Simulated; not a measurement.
# Relaxing CaSi

The calculation used an electronic-structure code, DFT PBE, scalar-relativistic, plane waves, PAW. Cutoff 420 eV, Γ-centred k mesh, Gaussian smearing, no spin polarisation in the final step.

The start puts CaSi on the wurtzite structure type (P6_3mc, No. 186), with Ca in place of Zn, Si in place of O, at a guessed volume.

```xyz
4
Lattice="4.1855 0.0000 0.0000 -2.0928 3.6248 0.0000 0.0000 0.0000 6.7030" Properties=species:S:1:pos:R:3 pbc="T T T"
Ca    0.0000    2.4165    0.0000
Ca    2.0928    1.2083    3.3515
Si    0.0000    2.4165    2.5612
Si    2.0928    1.2083    5.9127
```

Cell and atoms relax at zero pressure; the relaxation can't lower the symmetry of the start. After a coarse first stage the cell is made exact in the group found at 0.06 Å.

Formation energies are uncorrected and refer to the elements' standard structures at the same level.

(1) Which crystal results?

(2) What are its volume, energy, density and gap?

Results:

(1) It ends in P6_3/mmc (No. 194). Conventional cell: a = 5.223 Å, c = 5.929 Å. Around Ca lie 5 Si at 2.96–3.02 Å; Si is coordinated by 5 Ca at 2.96–3.02 Å.

Space group P6_3/mmc (No. 194). a = 5.223 Å, b = 5.223 Å, c = 5.929 Å, α = 90.00°, β = 90.00°, γ = 120.00°
| atom | site | symmetry | x | y | z |
| --- | --- | --- | --- | --- | --- |
| Ca | 2d | -6m2 | 0.3333 | 0.6667 | 0.7500 |
| Si | 2c | -6m2 | 0.3333 | 0.6667 | 0.2500 |

(2) The volume per atom is 35.02 Å³. The density is 1.62 g/cm³. The energy over the elements is 0.40 eV/atom and the gap on the 12×12×8 mesh is 0 eV (a metal).

The final run used a 12×12×8 mesh on its 4-atom cell and 0.10 eV smearing. The k mesh leaves about 4 meV/atom of noise in metals. Symmetry constrained the relaxation, so the result can be a saddle point.

Cost: 3 runs of about 1.9 core-minutes in all, on Intel Xeon Platinum 8259CL (Skylake/Cascade Lake) (shared hosts).